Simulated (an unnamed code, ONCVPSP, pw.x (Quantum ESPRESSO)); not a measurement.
**From atom to crystal: ONCV potential for Mo**

- Element: molybdenum (Mo)
- Generator: ONCVPSP 4.0.1.1 (patched build)
- Type: optimised norm-conserving Vanderbilt (ONCV)
- Functional: PBEsol
- Relativity: scalar-relativistic
- Frozen core: [Ar] 3d10
- Valence charge: 14
- Reference configuration: 4s2 4p6 4d5 5s1
- Partial waves: 4s+5s: rc 2.15 bohr, ncon 3, nbas 8, qcut 5.1 1/bohr, 2 projectors; 4p: rc 1.85 bohr, ncon 4, nbas 9, qcut 6.3 1/bohr, 2 projectors, debl 3.8 Ha; 4d: rc 2.25 bohr, ncon 4, nbas 9, qcut 5.7 1/bohr, 2 projectors, debl 2.3 Ha; f scattering state at 0.05 Ha: rc 1.90 bohr, ncon 4, nbas 8, qcut 5.4 1/bohr, 1 projector
- Local potential: polynomial inside 1.15 bohr (lpopt 5, dvloc0 0 Ha)
- Core correction: Teter function, fcfact 3.25, rcfact 1.7

Atomic tests: cutoffs needed: 13 Ha and 16 Ha (the cutoffs (Ha) at which the residual kinetic energy of the hardest occupied pseudo-wave falls to 1 and 0.1 mHa per electron); ghost test: no bound ghost flagged; GHOST(+) flagged for s at 75.2 eV; largest excitation error: +35 meV (all-electron minus pseudo) for 4s2 4p6 4d3 5s0, out of 4 test configurations.

Crystal test: bcc Mo in pw.x 7.5, no spin, 15³ k-points, Fermi–Dirac smearing 0.01 Ry, cutoffs 50/200 Ry. The reference is all-electron LAPW (unnamed code) with the same functional, mesh and smearing; V0 and B0 come from Birch–Murnaghan fits to the pressures at five volumes. Errors are pseudo minus all-electron; Δ is the rms difference of the E(V) curves that follow from these fits, minima aligned, over ±6 % about the mean V0. Mesh and smearing are coarse, so the numbers serve the comparison and aren't converged zero-temperature values; the lattice is a test structure that the element need not adopt.

All-electron: a0 = 3.131 Å (V0 = 15.34 Å³/atom), B0 = 279.7 GPa.

Question: How far does the potential miss the all-electron equation of state?

Answer: mean pressure error (GPa): +0.46; a0 (Å): 3.132; a0 error (%): +0.06; B0 error (%): -0.5; Δ (meV/atom): 1.5.

```csv
V (Å³/atom),P all-electron (GPa),P pseudo (GPa)
14.561,16.26,16.74
14.944,7.74,8.21
15.327,0.24,0.72
15.710,-6.34,-5.89
16.093,-12.13,-11.70
```

Question: At the middle volume, how do free energy and pressure move when the wave cutoff is lowered (ecutrho kept at four times it)?

Answer:

| cutoff (Ry) | shift of F (meV/atom) | shift of P (GPa) |
| --- | --- | --- |
| 22 | +1239.5 | -77.77 |
| 30 | +23.4 | -2.89 |
| 40 | +2.2 | -0.10 |

The run at the middle volume (120 k-points, 9 iterations) took about 8.8 s on one core of a shared host (Intel(R) Xeon(R) 6975P-C, 192 threads, 378 GiB, load 70).
